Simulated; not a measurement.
# From the elastic tensor of TmPd to moduli and sound speeds

All numbers below come from an electronic-structure code, DFT PBE, scalar-relativistic, plane waves, PAW, and for the lanthanide a 4f-in-core norm-conserving potential. Settings: 690 eV plane-wave cutoff, Γ-centred 16×16×16 mesh, Fermi-Dirac smearing of 0.15 eV. No spin polarisation.

Space group Pm-3m (No. 221), cubic, a = 3.460 Å. Tm is surrounded by 8 Pd at 3.00 Å and 6 Tm at 3.46 Å; Pd has 8 Tm at 3.00 Å and 6 Pd at 3.46 Å.

The cell has the caesium chloride type, in a space group that the Crystallography Open Database lists for this formula; it was reached from a generator's guess. In a metal, frequencies and elastic constants depend on the k mesh and the smearing, soft modes and shear constants most.

Relaxed-ion constants (GPa, on the Cartesian axes of the calculation):
C11 = 144.5, C12 = 75.4, C13 = 75.4, C22 = 144.5, C23 = 75.4, C33 = 144.5, C44 = 37.4, C55 = 37.4, C66 = 37.4 GPa; the others vanish.

Density 11.041 g/cm³; 2 atoms in 41.41 Å³.

With S = C⁻¹: B_V = (C11+C22+C33+2(C12+C13+C23))/9, G_V = (C11+C22+C33−C12−C13−C23+3(C44+C55+C66))/15, 1/B_R = S11+S22+S33+2(S12+S13+S23), 15/G_R = 4(S11+S22+S33−S12−S13−S23)+3(S44+S55+S66); Hill is their mean. Then v_l = √((B+4G/3)/ρ), v_t = √(G/ρ), v_m = [(2/v_t³+1/v_l³)/3]^(−1/3) and Θ = (ħ/k_B)·v_m·(6π²n/V)^(1/3) for n atoms in the volume V; E = 9BG/(3B+G), ν = (3B−2G)/(2(3B+G)) and A^U = 5G_V/G_R + B_V/B_R − 6.

```json
{
  "Bulk modulus, Voigt / Reuss / Hill": "98.4 / 98.4 / 98.4 GPa",
  "Shear modulus, Voigt / Reuss / Hill": "36.3 / 36.2 / 36.2 GPa",
  "Young's modulus": "97 GPa",
  "Poisson ratio": "0.336",
  "Pugh ratio B/G": "2.72 (over 1.75, the rule of thumb for ductile)",
  "Universal anisotropy index": "0.01",
  "Longitudinal and transverse sound speeds": "3646 and 1812 m/s",
  "Debye temperature from the mean sound speed": "220 K"
}
```

The lanthanide is trivalent by construction, without f bands, f moments or other valences.

Timing: the PBE elastic-constant run behind this (2 atoms in its input) took 12 min (wall time) on one thread of Intel Xeon at 2.5 GHz (Skylake/Cascade Lake), with a peak memory of 1.1 GiB. Launch command: `dft run input.yaml --threads 1 --pin off --max-ram 2560MiB --backend cpu --events-out ev --progress --plain --runs-dir out`. The host was shared, and the program was a development build.
